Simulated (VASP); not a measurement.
# GaN: terms of the propagated Hamiltonian

GaN, F-43m (no. 216), 2 atoms in the cell. PBE, TDDFT by time evolution; PAW potentials Ga_d_GW, N_GW (PBE set).

## Input

INCAR.step1:
```
EDIFF = 1E-8
ENCUT = 420
ISMEAR = 0
KPAR = 4
LASPH = T
LCHARG = F
LEPSILON = T
LRPA = T
LWAVE = F
PREC = Accurate
SIGMA = 0.02
```

INCAR.step2:
```
ALGO = Normal
CSHIFT = 0.1
EDIFF = 1E-7
ENCUT = 420
GGA = PE
ISMEAR = 0
KPAR = 4
LASPH = T
LCHARG = F
LOPTICS = T
LWAVE = T
NBANDS = 21
NEDOS = 2000
PREC = Accurate
SIGMA = 0.02
```

INCAR.step3:
```
ALGO = TIMEEV
CSHIFT = 0.2
ENCUT = 420
GGA = PE
IEPSILON = 1
ISMEAR = 0
ISTART = 1
KPAR = 4
LADDER = F
LASPH = T
LCHARG = F
LFXC = T
LHARTREE = T
LWAVE = F
NBANDS = 21
NBANDSO = 4
NBANDSV = 8
NELM = 1000
OMEGAMAX = 20
PREC = Accurate
SIGMA = 0.02
```

INCAR.step4, as INCAR.step3 but for:
```
- LFXC = T
- LHARTREE = T
+ LFXC = F
+ LHARTREE = F
```

INCAR.step5, as INCAR.step4 but for:
```
- LHARTREE = F
+ LHARTREE = T
```

INCAR.step6, as INCAR.step5 but for:
```
- CSHIFT = 0.2
- LFXC = F
- NELM = 1000
+ CSHIFT = 0.1
+ LFXC = T
+ NELM = 2000
```

INCAR.step7, as INCAR.step6 but for:
```
- CSHIFT = 0.1
- LADDER = F
- LFXC = T
- NELM = 2000
+ AEXX = 0.1752
+ CSHIFT = 0.2
+ HFSCREEN = 1.39
+ LADDER = T
+ LFXC = F
+ LHFCALC = T
+ LMODELHF = T
+ NELM = 1000
```

KPOINTS.step1:
```
k-points
0
Gamma
  10 10 10
```

KPOINTS.step2:
```
k-points
0
Gamma
  4 4 4
```

POSCAR:
```
GaN
1.0
    0.0000000000      2.2535006075      2.2535006075
    2.2535006075      0.0000000000      2.2535006075
    2.2535006075      2.2535006075      0.0000000000
Ga N
1 1
Direct
    0.0000000000      0.0000000000      0.0000000000
    0.2500000000      0.2500000000      0.2500000000
```

Commands (each step's output is kept before the next begins):
```
cat potpaw_PBE.64/Ga_d_GW/POTCAR potpaw_PBE.64/N_GW/POTCAR > POTCAR
cp INCAR.step1 INCAR
cp KPOINTS.step1 KPOINTS
mpirun -np 4 vasp_std > vasp.out
rm WAVECAR CHG
cp INCAR.step2 INCAR
cp KPOINTS.step2 KPOINTS
mpirun -np 4 vasp_std > vasp.out
cp INCAR.step3 INCAR
mpirun -np 4 vasp_std > vasp.out
cp INCAR.step4 INCAR
mpirun -np 4 vasp_std > vasp.out
cp INCAR.step5 INCAR
mpirun -np 4 vasp_std > vasp.out
cp INCAR.step6 INCAR
mpirun -np 4 vasp_std > vasp.out
cp INCAR.step7 INCAR
mpirun -np 4 vasp_std > vasp.out
```

## Result

- Direct gap on the mesh (eV): 1.69
- Gap on the mesh (eV): 1.69
- Bands: 21

One ground state, settings moved in the last step alone:

| Settings | ε at zero frequency | Time (s) |
|---|---|---|
| LOPTICS | 10.33 | 3 |
| LHARTREE and LFXC on | 9.88 | 109 |
| LHARTREE and LFXC off (independent particles) | 10.05 | 8 |
| LHARTREE on alone, with the same result (the density and its full potential are propagated either way) | 9.88 | 112 |
| LHARTREE and LFXC on, CSHIFT 0.1 and more steps | 9.95 | 205 |
| model screening (ladder) | – | no result |

AEXX = 0.1752 is one over the ε of the first step (5.7), and HFSCREEN = 1.39 comes from a published table.

Limits: The 4×4×4 mesh is coarse for a spectrum: peaks stand apart that a denser mesh merges, and ε at zero frequency comes out too high; the pairs hold 4 valence and 8 conduction bands, and what lies beyond is missing from ε.

VASP 6.6.1 took 2331 s on 4 cores (Intel Xeon 6975P-C (Granite Rapids)), a shared host.
